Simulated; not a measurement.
GaAgSe$_{2}$: settings compared

The command:

```bash
dft run input.yaml --threads 1 --pin off --max-ram 2560MiB --backend cpu --events-out ev --progress --plain --runs-dir out
```

Input:

```yaml
crystal:
  lattice:
    - [0.0, 5.708796, 0.0]
    - [5.708796, 0.0, 0.0]
    - [2.854398, 2.854398, -5.601003]
  atoms:
    - { symbol: Ag, position: [0.0, 0.0, 0.0] }
    - { symbol: Ag, position: [0.75, 0.25, 0.5] }
    - { symbol: Ga, position: [0.5, 0.5, 0.0] }
    - { symbol: Ga, position: [0.25, 0.75, 0.5] }
    - { symbol: Se, position: [0.375, 0.37562, 0.75] }
    - { symbol: Se, position: [0.62438, 0.125, 0.25] }
    - { symbol: Se, position: [0.875, 0.87438, 0.75] }
    - { symbol: Se, position: [0.12562, 0.625, 0.25] }
  symmetry: { tolerance: 0.0003 }
kpoints:
  mp_grid: { grid: [4, 4, 4], shift: [0, 0, 0] }
magnetization:
  spin_polarized: false
scf:
  occupations: { method: methfessel_paxton, width: 0.0151 }
hamiltonian:
  pseudopotentials: { kind: paw }
  xc: pbe
basis:
  ecutwfc: 420
output:
  forces: true
  stress: true
  eigenvalues: true
  write_density: true
  write_potential: true
  elf: true
  volumetric_format: npy
relax:
  max_steps: 40
  cell: {}
```

Origin of the cell: a known structure type with other elements, at an estimated volume, so it need not be a known compound.

Output of this run (shortened):

```
SCF iter   1: F=—  HF=-44626.106866 eV  Δρ=7.08e-4  dr2=4.97e-4  defer=2
SCF iter   2: F=—  HF=-44626.111402 eV  S|Δr|=    0.00e0  Δρ=3.73e-4  dr2=1.31e-4  defer=59
SCF iter   3: F=—  HF=-44626.111488 eV  S|Δr|=    0.00e0  Δρ=1.80e-4  dr2=2.49e-5  defer=59
SCF iter   4: F=—  HF=-44626.111555 eV  S|Δr|=    0.00e0  Δρ=6.76e-5  dr2=4.19e-6  defer=59
SCF iter   5: F=—  HF=-44626.111562 eV  S|Δr|=    0.00e0  Δρ=1.62e-5  dr2=3.10e-7  defer=59
SCF iter   6: F=-44626.111563 eV  HF=-44626.111563 eV  S|Δr|=    0.00e0  Δρ=5.23e-6  dr2=4.81e-8
relax step   1: F+E_penalty+E_count = -44626.111563 eV  Δ(F+E_penalty+E_count) = +0.000e0 eV  max|allowed force component| = 1.503e0 eV/Å  Δτ_max = 0.0000 Å  P = +8.572 GPa  Ω = 182.539 Å³  ( […]
relax step   2: F+E_penalty+E_count = -44627.045199 eV  Δ(F+E_penalty+E_count) = -9.336e-1 eV  max|allowed force component| = 1.720e-1 eV/Å  Δτ_max = 0.1307 Å  P = +0.496 GPa  Ω = 203.755 Å³ […]
relax step   3: F+E_penalty+E_count = -44627.074557 eV  Δ(F+E_penalty+E_count) = -2.936e-2 eV  max|allowed force component| = 6.539e-2 eV/Å  Δτ_max = 0.0181 Å  P = +0.079 GPa  Ω = 205.501 Å³ […]
relax step   4: F+E_penalty+E_count = -44627.081548 eV  Δ(F+E_penalty+E_count) = -6.991e-3 eV  max|allowed force component| = 5.421e-3 eV/Å  Δτ_max = 0.0121 Å  P = +0.051 GPa  Ω = 205.652 Å³ […]
relax step   5: F+E_penalty+E_count = -44627.081506 eV  Δ(F+E_penalty+E_count) = +4.121e-5 eV  max|allowed force component| = 1.234e-2 eV/Å  Δτ_max = 0.0017 Å  P = -0.023 GPa  Ω = 205.889 Å³ […]
relax step   6: F+E_penalty+E_count = -44627.081566 eV  Δ(F+E_penalty+E_count) = -5.951e-5 eV  max|allowed force component| = 4.697e-4 eV/Å  Δτ_max = 0.0013 Å  P = +0.004 GPa  Ω = 205.818 Å³ […]
relax step   7: F+E_penalty+E_count = -44627.085822 eV  Δ(F+E_penalty+E_count) = -4.256e-3 eV  max|allowed force component| = 9.369e-4 eV/Å  Δτ_max = 0.0000 Å  P = +0.002 GPa  Ω = 205.818 Å³  stress off target by 4.60e-3 GPa […]
SCF 7 converged in 9 iterations: F = -44627.085822 eV  dr2 = 2.33e-11
basis re-selected at this cell: Δ(F+E_penalty+E_count) = -4.256e-3 eV, ΔP = -0.002 GPa vs the last step (what re-selecting the basis moved, of the pressure what is left beyond the Pulay corre […]
SCF converged after 9 iterations
Stability not checked: this state was not tested for a lower state beside it, because cold or Methfessel-Paxton smearing, or corrected tetrahedra, fill the levels in a way that the test cannot read (fill_not_monotonic; […]
Free energy (F): -44627.085822 eV
Harris-Foulkes:  -44627.085822 eV  (|F-HF|=2.33e-10)
Internal energy: -44627.085822 eV  (E = F + TS)
E sigma→0 (E₀):  -44627.085822 eV
Fermi energy:    7.465186 eV
--- Per-component energies (eV) ---
  E_band       = -2498.158094
  E_kinetic    = 1757.638211
  E_local      = -20908.111861  (includes V_loc(G=0)·N_el)
  E_nonlocal   = -1366.327131
  E_hartree    = 9886.692405
  E_xc         = -920.431895
  E_vxc        = -972.723945  (∫ρ·V_xc dr)
  E_paw        = -19434.544753  (= ΣΔE_a)
  E_vpaw       = -782.015668  (= ΣTr[D̂ρ^β])
  E_aug_tail   = -0.001940  (compensation charges beyond the density's cutoff)
  E_ewald      = -13641.998857
  E_smearing   = 0.000000  (= −TS)
  Σ components = -44627.085822   (vs F -44627.085822, Δ=0.00e0)
--- Forces (eV/Å), atoms counted from 1 ---
  atom   1  Ag     0.000000    -0.000000     0.000000
  atom   2  Ag     0.000000    -0.000000     0.000000
  atom   3  Ga     0.000000    -0.000000     0.000000
  atom   4  Ga     0.000000    -0.000000     0.000000
  atom   5  Se     0.000937     0.000000     0.000000
  atom   6  Se     0.000000    -0.000937    -0.000000
  atom   7  Se    -0.000937    -0.000000     0.000000
  atom   8  Se    -0.000000     0.000937     0.000000
  max |Σ_I F_I| component: 3.27e-17 eV/Å
--- Stress (GPa, compression-positive) ---
        0.004596       0.000000       0.000000
        0.000000       0.004596       0.000000
        0.000000       0.000000      -0.003594
  P = ⅓ Tr σ = 0.0019 GPa (0.019 kbar)
--- Relaxed structure (6 steps of the walk, 6 accepted, 1 SCFs on fresh bases) ---
  F+E_penalty+E_count = -44627.085822 eV   max|allowed force component| = 9.369e-4 eV/Å   (the final SCF, on the basis selected at the relaxed cell)
  cell:  # Å, volume = 205.8180 Å³
    - [0.0, 6.045079, 0.0]
    - [6.045079, 0.0, 0.0]
    - [3.022539, 3.022539, -5.632217]
  atoms:
    - { symbol: Ag, position: [6.124e-19, 0.0, 0.0] }
    - { symbol: Ag, position: [0.75, 0.25, 0.5] }
    - { symbol: Ga, position: [0.5, 0.5, 0.0] }
    - { symbol: Ga, position: [0.25, 0.75, 0.5] }
    - { symbol: Se, position: [0.375000, 0.403744, 0.750000] }
    - { symbol: Se, position: [0.596256, 0.125, 0.25] }
    - { symbol: Se, position: [0.875000, 0.846256, 0.750000] }
    - { symbol: Se, position: [0.153744, 0.625000, 0.25] }
```

The same input was run again with these changes:

1. `basis.ecutwfc` 420 → "500 eV"; `scf.convergence.dr2_threshold` default → 1.0e-06; `kpoints.mp_grid.grid` [4, 4, 4] → [3, 3, 3]
2. `scf.mixing.algorithm` default → broyden; `scf.mixing.beta` default → 0.9; `basis.ecutwfc` 420 → "58.8 Ry"

| run | end | SCF iterations | volume (Å³/atom) | max force component (eV/Å) | moment (μB) | ΔE(σ→0) (meV/atom) |
| --- | --- | --- | --- | --- | --- | --- |
| base | converged | 45 | 25.73 | 0.001 | – | 0 |
| 1 | converged | 35 | 25.72 | 0.000 | – | 1.97 |
| 2 | cut by time | 45 | – | – | – | – |

Energies are compared only where functional, datasets, charge and starting cell are the same.

Caveats of the base run: the relaxation held the start's symmetry, so the end may be a saddle point.

Run 1: the SCF threshold is loose for forces.

Time of the base run: 75 s on 1 thread of Intel(R) Xeon(R) 6975P-C (Granite Rapids), on a shared host, peak memory 0.61 GiB, from the program's own first density.
